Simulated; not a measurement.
The calculation used an electronic-structure code, DFT PBE, scalar-relativistic, plane waves, PAW. All cells share a 420 eV cutoff and Γ-centred k meshes spaced at most about 0.3 Å⁻¹ (about 0.25 or finer for metals, 2π included). Cells run with spin keep no moment; the others have no spin polarisation.

Each guess is relaxed in cell and atoms at zero pressure, on a coarse mesh first where it starts far from rest and then on a converged one. The steps can't lower the symmetry of the start, but it can rise. Energies are static (0 K, no zero-point motion).

Two unrelaxed guesses for Ta₂SiO₃:

A.

```yaml
crystal:
  lattice:
    - [5.26361, 0.00000, 0.00000]
    - [-2.63181, 4.55842, 0.00000]
    - [0.00000, 0.00000, 3.61629]
  atoms:
    - { symbol: Ta, position: [0.33333, 0.66667, 0.50000] }
    - { symbol: Ta, position: [0.66667, 0.33333, 0.50000] }
    - { symbol: Si, position: [0.00000, 0.00000, 0.00000] }
    - { symbol: O, position: [0.50000, 0.00000, 0.50000] }
    - { symbol: O, position: [0.00000, 0.50000, 0.50000] }
    - { symbol: O, position: [0.50000, 0.50000, 0.50000] }
```

B.

```yaml
crystal:
  lattice:
    - [2.88198, 0.00000, 0.00000]
    - [0.00000, 2.88198, 0.00000]
    - [0.00000, 0.00000, 8.72557]
  atoms:
    - { symbol: Ta, position: [0.50000, 0.50000, 0.32482] }
    - { symbol: Ta, position: [0.50000, 0.50000, 0.67518] }
    - { symbol: Si, position: [0.50000, 0.50000, 0.00000] }
    - { symbol: O, position: [0.00000, 0.00000, 0.83907] }
    - { symbol: O, position: [0.00000, 0.00000, 0.16093] }
    - { symbol: O, position: [0.00000, 0.00000, 0.50000] }
```

Question: Do they relax into the same structure? If not, which is lower?

Answer: No. A ends lower, by 54 meV/atom. A: P6/mmm at 14.5 Å³/atom → P6/mmm at 18.0 Å³/atom; B: P4/mmm at 12.1 Å³/atom → P4/mmm at 16.5 Å³/atom. Counting O atoms around Si and Ta (those within 1.25 times the shortest such distance or 1.15 times the sum of covalent radii; a plus sign parts nearer from farther groups; the shortest distance is added where it is long for a bond), the end of A has Ta 3, Si 12 from 3.6 Å and the end of B has Ta 4+4, Si 8 from 4.7 Å. End of A. Conventional cell: a = 6.584 Å, c = 2.879 Å. Ta has 3 O at 1.90 Å and 2 Ta at 2.88 Å; Si has 2 Si at 2.88 Å; O has 2 Ta at 1.90 Å. End of B. Conventional cell: a = 2.717 Å, c = 13.394 Å. Around Ta lie 4 O at 2.17 Å, 4 O at 2.40 Å and 5 Ta at 2.72–2.88 Å; around Si lie 4 Si at 2.72 Å; around O on a site of symmetry 4mm lie 4 Ta at 2.17 Å, 1 O at 2.45 Å and 4 O at 2.72 Å; 1 more site not described.

Cells without such a test can be saddle points. Shaken at random and relaxed again, the end of B came back. Neither end is the lowest form computed: that has space group P-1 (No. 2) and lies 0.56 eV/atom below the better end. No dispersion correction is applied, so the spacing and binding between layers, chains or molecules are poorly described (P4/mmm), and this can change margins and order among such cells. These runs have no spin–orbit coupling, which can matter for Ta. Some structure types and database cells were kept out of the candidates from the start, so a known form may be missing.
